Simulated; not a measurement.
Method: DFT PBE, scalar-relativistic, plane waves, PAW. All cells share a 420 eV cutoff and Γ-centred k meshes spaced at most about 0.3 Å⁻¹ (2π included). No spin polarisation in the final relaxations.

These are static total energies at zero pressure. All come from trial cells, and lower structures may exist.

Question: Order these relaxed structures of YAl3N4 by energy, lowest first, with the energy over the lowest of them.
A.

```
CELL_PARAMETERS angstrom
3.26809 0.00000 0.00000
0.00000 3.26809 0.00000
0.00000 0.00000 9.24102
ATOMIC_POSITIONS crystal
Y 0.50000 0.50000 0.00000
Al 0.00000 0.00000 0.72439
Al 0.00000 0.00000 0.27561
Al 0.50000 0.50000 0.50000
N 0.50000 0.00000 0.83835
N 0.00000 0.50000 0.16165
N 0.50000 0.00000 0.38830
N 0.00000 0.50000 0.61170
```

B.

```
CELL_PARAMETERS angstrom
-2.24229 2.24229 4.16001
2.24229 -2.24229 4.16001
2.24229 2.24229 -4.16001
ATOMIC_POSITIONS crystal
Y 0.50000 0.50000 0.00000
Al 0.00000 0.00000 0.00000
Al 0.75000 0.25000 0.50000
Al 0.25000 0.75000 0.50000
N 0.77163 0.77163 0.00000
N 0.22837 0.22837 0.00000
N 0.50000 0.00000 0.50000
N 0.00000 0.50000 0.50000
```

C.

```
CELL_PARAMETERS angstrom
3.07163 -4.28696 0.00000
3.07163 4.28696 0.00000
0.00000 0.00000 3.08278
ATOMIC_POSITIONS crystal
Y 0.50000 0.50000 0.00000
Al 0.00000 0.00000 0.00000
Al 0.00000 0.50000 0.50000
Al 0.50000 0.00000 0.50000
N 0.76525 0.23475 0.00000
N 0.77475 0.77475 0.50000
N 0.22525 0.22525 0.50000
N 0.23475 0.76525 0.00000
```

D.

```
CELL_PARAMETERS angstrom
3.15522 0.00000 0.00000
0.00000 3.15522 0.00000
0.00000 0.00000 8.44106
ATOMIC_POSITIONS crystal
Y 0.00000 0.00000 0.00000
Al 0.50000 0.50000 0.72923
Al 0.00000 0.00000 0.50000
Al 0.50000 0.50000 0.27077
N 0.00000 0.00000 0.72559
N 0.50000 0.50000 0.50000
N 0.00000 0.00000 0.27441
N 0.50000 0.50000 0.00000
```

Answer: A (0 meV/atom), C (148 meV/atom), D (202 meV/atom), B (218 meV/atom). Forms: A Y and Al ordered on zinc blende sites, P-4m2; C Y and Al ordered on rock salt sites, Cmmm; D Y and Al ordered on rock salt sites, P4/mmm; B Y and Al ordered on rock salt sites, I4/mmm. Counting N atoms around Al and Y (those within 1.25 times the shortest such distance or 1.15 times the sum of covalent radii; a plus sign parts nearer from farther groups; a slash parts the counts of unlike sites): A has Y 4, Al 4; C has Y 6, Al 6; D has Y 6, Al 1+5/2+4; B has Y 6, Al 2+4/6.

Cells relaxed within their symmetry can be saddle points. Some types were kept out of the candidates beforehand, so the set may lack a known form.

Run times: 4 of the runs behind this (PBE cell relaxation; inputs of 8 atoms) took 8.9 to 19 s of wall time each, on one thread of AMD EPYC 9R45 (Zen 5). Launch command: `dft run input.yaml --threads 1 --pin off --max-ram 2560MiB --backend cpu --events-out ev --progress --plain --runs-dir out`. The hosts were shared, and the program was a development build.
